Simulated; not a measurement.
KSF, a cell with some sites substituted

```
K S F
1.0
     2.94149    2.97288   -0.05902
     2.91024   -2.94219   -0.04448
     1.81454    0.02568   -7.19871
K S F
2 2 2
Direct
  0.32059 0.22815 0.80621
  0.67928 0.67931 0.21240
  0.87189 0.88624 0.63039
  0.16778 0.11537 0.40414
  0.21533 0.65253 0.02177
  0.73666 0.21855 0.99503
```

The numbers come from plane-wave PAW DFT: PBE, no spin polarisation, 420 eV, 5×5×3 (shifted by 0.5, 0.5, 0.5 steps) k points, fermi-dirac occupations (width 0.1 eV). Nothing was relaxed.

(1) Which atom feels the largest force, and which way?

(2) What does the stress say?

(3) Is it stable against the elements?

(4) What happens at the Fermi level?

Origin: a cell with some sites substituted, so it need not be a known compound. Caveats: many states at the Fermi level without spin polarisation, so a magnetic state may lie lower; the Fermi level lies in a narrow band between gaps, which spin or distortion may split; the k mesh is coarse if the cell is a metal.

Results:

(1) The largest is on K1: 1.21 eV/Å, components (0.21, -0.63, -1.01). It makes 71° with the line to a nearest neighbour, F6 at 2.43 Å.

(2) The pressure is 3.7 GPa (compression positive), so with the atoms held at these fractions the cell would first expand; the forces are large, so a full relaxation may end otherwise. The principal stresses -1.3, 5.3, 7.2 GPa differ, so its shape would change too.

(3) -1.26 eV an atom against the elements' usual phases (free molecules for gases, crystals otherwise, with no correction for O₂ or N₂), so it is bound against them; other compounds may still compete. Relaxing would lower it.

(4) It is a metal on this mesh, though the bands barely overlap, with about 8.1 states/eV a cell as the mean within 0.25 eV of the Fermi level, mostly S p (81 %) and F p (17 %).

Time and hardware: the run behind this (6 atoms in its input) took 46 s (wall time) on 2 threads (processor not recorded). The program was a development build.
